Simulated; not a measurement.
## NaCmTe2 in the NaFeO2-type structure: what the numbers say

Method: PBE, scalar-relativistic; collinear spin; PAW, 420 eV, 6×6×3 k-mesh, Gaussian smearing of 0.05 eV; PAW files: the program's generated set soft_2.

The start was a prototype's sites filled with these elements, not a measured cell.

The relaxed structure (symmetry read at 0.01 Å). Symmetry: R-3m, No. 166, trigonal system. The conventional cell has a = 4.510 Å, b = 4.510 Å, c = 22.628 Å, α = 90.00°, β = 90.00°, γ = 120.00°. Na (site symmetry -3m) has 6 Te at 3.28 Å as nearest neighbours. Around Cm (site symmetry -3m) lie 6 Te at 3.15 Å. Te (site symmetry 3m) has 3 Cm at 3.15 Å and 3 Na at 3.28 Å as nearest neighbours. (Shells end 15 % past the nearest neighbour.)

Results at this level of theory:

```
Volume                                       : 33.22 Å³/atom
Band gap                                     : 1.18 eV
Smallest direct gap                          : 1.29 eV (over both spins)
Magnetic state                               : antiferromagnetic
Site spin moments                            : Cm 6.73, -6.73 μB
Spin moment of the cell                      : 0.00 μB
Bader charges                                : Na 0.84; Cm 1.53; Te -1.19 e
f electrons (orthogonalised atomic orbitals) : Cm 7.23
```

Formal charges Na⁺, Cm³⁺, Te²⁻ leave Cm³⁺ with an open 5f⁷ shell. A part-filled shell gives a gap only if something splits it: here on each such atom exchange fills one spin channel and leaves the other empty, so the half-filled shell acts almost as a closed one, and the gap is 1.18 eV.

It is indirect: 1.18 eV, against 1.29 eV for the smallest direct gap. Within 0.6 eV of the edges the projected states are 82 % Te 5p at the top of the valence band and 93 % Cm 5f at the bottom of the conduction band. Without a U the empty f levels lie too low, so this edge is partly the functional's doing; with a U it could pass to the Cm d band and the gap widen.

Problem. What moment should the f shell carry?

Solution. Hund's first rule gives Cm³⁺ with 7 f electrons 7 unpaired spins, a spin moment of 7 μB; the run has 6.73 μB on Cm (atomic spheres) and 7.23 f electrons on orthogonalised orbitals. The moment is close to the ion's, so in this run the shell is localised and nearly fully polarised.

Shannon's ionic radii give a check on the bond lengths: Na⁺ with 6 neighbours 1.02 Å + Te²⁻ 2.21 Å = 3.23 Å against a computed mean of 3.28 Å; Cm³⁺ with 6 neighbours 0.97 Å + Te²⁻ 2.21 Å = 3.18 Å against a computed mean of 3.15 Å. Sums and bonds agree within 3 %, so ion sizes set the bond lengths.

Problem. How ionic is it?

Solution. Bader charges against formal ones: Na +0.84 (+1), Cm +1.53 (+3), Te −1.19 (−2). The cations give up 59 % of the formal charge; Bader charges stay under formal ones because the anions' density reaches into the cations' basins, the more so the higher the formal charge and the softer the anion.

Semilocal functionals without a U place occupied f levels too high and empty ones too low, so gaps that touch them come out too small. Spin–orbit coupling, which matters for such heavy elements, is left out. The run wasn't fully tested for a lower electronic state. Site moments are of spin, integrated over atomic spheres.

Cost: the run behind this (8 atoms in its input, 3 SCF iterations) took 8.7 min on 2 threads (processor not recorded). The program was a development build.
